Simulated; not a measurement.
These are results of an electronic-structure code, DFT PBE, scalar-relativistic, plane waves, PAW, not measurements. All cells share a 420 eV cutoff and Γ-centred k meshes spaced at most about 0.3 Å⁻¹ (about 0.25 or finer for metals, 2π included). Spin is collinear in cells that carry moments; the others ran without spin or lost their moments.

Each guess is relaxed in cell and atoms at zero pressure, on a coarse mesh first where it starts far from rest and then on a converged one. The steps can't lower the symmetry of the start, but it can rise. Energies are static (0 K, no zero-point motion).

Two unrelaxed guesses for TiWSe3:

A. (collinear spin from parallel moments)

```xyz
5
Lattice="4.9332 0.0000 0.0000 0.0000 4.9332 0.0000 0.0000 0.0000 4.9332" Properties=species:S:1:pos:R:3 pbc="T T T"
Ti    0.0000    0.0000    0.0000
W     2.4666    2.4666    2.4666
Se    2.4666    2.4666    0.0000
Se    0.0000    2.4666    2.4666
Se    2.4666    0.0000    2.4666
```

B. (collinear spin from parallel moments)

```xyz
5
Lattice="4.6412 0.0000 0.0000 0.0000 4.6412 0.0000 0.0000 0.0000 4.6412" Properties=species:S:1:pos:R:3 pbc="T T T"
Ti    0.0000    0.0000    0.0000
W     2.3206    2.3206    2.3206
Se    2.3206    0.0000    0.0000
Se    0.0000    2.3206    0.0000
Se    0.0000    0.0000    2.3206
```

Question: Do they relax into the same structure? If not, which is lower?

Answer: No. A ends lower, by 0.41 eV/atom. A: Pm-3m at 24.0 Å³/atom → Pm-3m (cubic perovskite type) at 24.0 Å³/atom; B: Pm-3m at 20.0 Å³/atom → Pm-3m (cubic perovskite type) at 22.0 Å³/atom. Counting Se atoms around Ti and W (those within 1.25 times the shortest such distance or 1.15 times the sum of covalent radii, 1.27 where that leaves under three; the shortest distance is added where it exceeds 1.18 times the sum of covalent radii), the end of A has Ti 12 from 3.5 Å, W 6 and the end of B has Ti 6, W 12 from 3.4 Å. End of A. Conventional cell: a = 4.933 Å. Around Ti lie 12 Se at 3.49 Å; around Se lie 2 W at 2.47 Å, 4 Ti at 3.49 Å and 8 Se at 3.49 Å; around W lie 6 Se at 2.47 Å. End of B. Conventional cell: a = 4.792 Å. Ti is surrounded by 6 Se at 2.40 Å; around W lie 12 Se at 3.39 Å; around Se lie 2 Ti at 2.40 Å, 4 W at 3.39 Å and 8 Se at 3.39 Å.

Ends held by symmetry can be saddle points. Neither end is the lowest form computed: that has space group P4mm (No. 99) and lies 0.43 eV/atom below the better end. Even the lowest of the cells shown lies +0.45 eV/atom against the elements. These runs have no spin–orbit coupling, which can matter for W. Another magnetic order may lie lower. Some structure types and database cells were kept out of the candidates from the start, so a known form may be missing.
